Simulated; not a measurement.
Method: DFT PBE, scalar-relativistic, plane waves, PAW. All cells share a 420 eV cutoff and Γ-centred k meshes spaced about 0.3 Å⁻¹ or finer (0.25 for metals, 2π included). No spin polarisation.

These are static total energies at zero pressure.

Compare these two cells of ScTl₂PtN₃, each relaxed at this level.

A.

```
CELL_PARAMETERS angstrom
4.04635 -5.02330 0.00000
4.04635 5.02330 0.00000
0.00000 0.00000 5.39560
ATOMIC_POSITIONS crystal
Sc 0.59934 0.40066 0.25000
Sc 0.40066 0.59934 0.75000
Tl 0.69886 0.91644 0.25000
Tl 0.08356 0.30114 0.25000
Tl 0.91644 0.69886 0.75000
Tl 0.30114 0.08356 0.75000
Pt 0.18453 0.81547 0.25000
Pt 0.81547 0.18453 0.75000
N 0.39041 0.60959 0.25000
N 0.39937 0.09057 0.25000
N 0.90943 0.60063 0.25000
N 0.60959 0.39041 0.75000
N 0.60063 0.90943 0.75000
N 0.09057 0.39937 0.75000
```

B.

```
CELL_PARAMETERS angstrom
3.45622 0.00000 0.00000
0.00000 3.45622 0.00000
0.00000 0.00000 8.61716
ATOMIC_POSITIONS crystal
Sc 0.00000 0.00000 0.00000
Tl 0.50000 0.50000 0.27642
Tl 0.50000 0.50000 0.72358
Pt 0.00000 0.00000 0.50000
N 0.50000 0.50000 0.00000
N 0.00000 0.00000 0.25908
N 0.00000 0.00000 0.74092
```

Question: Which form is favoured at zero pressure, and by what margin per atom?

Answer: B is lower, by 10 meV/atom. A has space group Cmcm (No. 63), 15.7 Å³/atom and no gap on its mesh; B has space group P4/mmm (No. 123), 14.7 Å³/atom and no gap. Counting N atoms around Pt, Sc and Tl (those within 1.25 times the shortest such distance or 1.15 times the sum of covalent radii, 1.27 where that leaves under three; a plus sign parts nearer from farther groups), A has Sc 3+2, Tl 5, Pt 3 and B has Sc 2+4, Tl 5, Pt 2. The denser one is the lower, and pressure would at first widen the difference. Even the lower one lies +0.29 eV/atom against the reference forms of the elements (uncorrected), so neither is stable at this level. In A, Sc is surrounded by 3 N at 2.10–2.14 Å, 2 N at 2.70 Å and 4 Tl at 3.25–3.32 Å; around Tl lie 2 N at 2.43–2.49 Å, 3 N at 2.68–2.77 Å, 1 Tl at 3.11 Å, 4 Pt at 3.21–3.33 Å and 2 Sc at 3.25–3.32 Å; Pt has 3 N at 2.01–2.07 Å; N on a site of symmetry m2m has 1 Pt at 2.07 Å, 1 Sc at 2.10 Å and 2 Tl at 2.49 Å; 1 more site not described. In B, around Sc lie 2 N at 2.23 Å, 4 N at 2.44 Å and 8 Tl at 3.41 Å; around Tl lie 5 N at 2.38–2.45 Å, 4 Pt at 3.11 Å and 4 Sc at 3.41 Å; around Pt lie 2 N at 2.08 Å; around N on a site of symmetry 4/mmm lie 2 Tl at 2.38 Å and 4 Sc at 2.44 Å; 1 more site not described. Both come from trial cells of a structure search, whose lowest cell (Cm, 16.6 Å³/atom) lies 0.33 eV/atom below the lower of the two.

The k mesh leaves some 4 meV/atom of noise in the energy of each metallic cell. These runs have no spin–orbit coupling, which can matter for Pt and Tl. Trial moments fell under 0.15 μB along the way in Cmcm and P4/mmm; another start might hold them. Cells relaxed within their symmetry can be saddle points. Some types were kept out of the candidates beforehand, so the set may lack a known form.

Wall times with 7 to 14 atoms in the input, where recorded: PBE single point (4 runs), 12 to 67 s each; PBE cell relaxation (3 runs), 68 s to 12 min each. They ran on one thread of Intel Xeon 6975P-C (Granite Rapids). Launch command: `dft run input.yaml --threads 1 --pin off --max-ram 2560MiB --backend cpu --events-out ev --progress --plain --runs-dir out`. This isn't a like-for-like benchmark. The hosts were shared, and the program was a development build.
